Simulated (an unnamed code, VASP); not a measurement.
TePb (square AB sheet): VASP beside the unnamed code

File INCAR:

```
ALGO = Fast
DIPOL = 0.5 0.5 0.500
EDIFF = 1E-6
ENCUT = 520
GGA = PE
GGA_COMPAT = F
IDIPOL = 3
ISIF = 2
ISMEAR = -1
LASPH = T
LCHARG = F
LDIPOL = T
LORBIT = 11
LORBMOM = T
LREAL = F
LSORBIT = T
LWAVE = F
MAGMOM = 0 0 0 0 0 0
NBANDS = 32
NELM = 150
PREC = Accurate
SIGMA = 0.03
```

The input KPOINTS:

```
k-points
0
Gamma
  8 8 1
```

POSCAR

```
TePb
1.0
    4.4932491210      0.0000000000      0.0000000000
    0.0000000000      4.4932491210      0.0000000000
    0.0000000000      0.0000000000     16.0000000000
Pb Te
1 1
Direct
    0.0000000000      0.0000000000      0.5000000000
    0.5000000000      0.5000000000      0.5000000000
```

Input for the unnamed code:

```yaml
crystal:
  lattice:
    - [4.493249121, 0.0, 0.0]
    - [0.0, 4.493249121, 0.0]
    - [0.0, 0.0, 16.0]
  atoms:
    - { symbol: Pb, position: [0.0, 0.0, 0.5] }
    - { symbol: Te, position: [0.5, 0.5, 0.5] }
kpoints:
  mp_grid: { grid: [8, 8, 1] }
  band_path:
    path:
      - [0.0, 0.0, 0.0]
      - [0.0, 0.5, 0.0]
      - [0.5, 0.5, 0.0]
      - [0.0, 0.0, 0.0]
      - [0.0, 0.0, 0.5]
      - [0.0, 0.5, 0.5]
      - [0.5, 0.5, 0.5]
      - [0.0, 0.0, 0.5]
      - [0.0, 0.5, 0.0]
    npoints: 8
scf:
  occupations: { method: fermi_dirac, width: 0.03 }
hamiltonian:
  xc: pbe
  pseudopotentials: { kind: all_electron, lapw: { basis_error: 0.001 } }
output:
  forces: true
  stress: true
  eigenvalues: true
efield:
  axis: 3
  amplitude: 0
  dipole_correction: true
magnetization:
  noncollinear: true
  spin_orbit: true
```

Alike in both runs: task single point; functional PBE; k mesh 8 × 8 × 1; occupations fermi-dirac, width 0.03 eV; non-collinear spin, spin-orbit coupling.

|  | VASP | unnamed code |
| --- | --- | --- |
| version | VASP 6.6.1 | unnamed code |
| potentials or method | VASP PAW PBE potentials, release 64 (Pb_d, Te) | all-electron LAPW |
| plane-wave cutoff (eV) | 520 | see its input |

```csv
,VASP,unnamed code,unnamed code less VASP
net moment per atom (μB),0.00,0.00,0.000
```

The unnamed code ran all-electron here, so the differences hold the error of VASP's frozen core and of both bases.

Cost of the runs:

|  | VASP | unnamed code |
| --- | --- | --- |
| wall time | not given | 189 s |
| run on | 1 core | 2 threads |
| processor | Intel Xeon 6975P-C (Granite Rapids) | Intel Xeon at 2.7 GHz |
| launch command | `mpirun -np 1 vasp_ncl > vasp.out` | `dft run input.yaml --threads 2 --pin off --max-ram 4096MiB --backend cpu --events-out ev --progress --plain --runs-dir out` |

Each time is that of a single run on a shared host, so it is rough. A time includes anything else that the run computed. The unnamed code was a development build. These times show the scale of the cost.
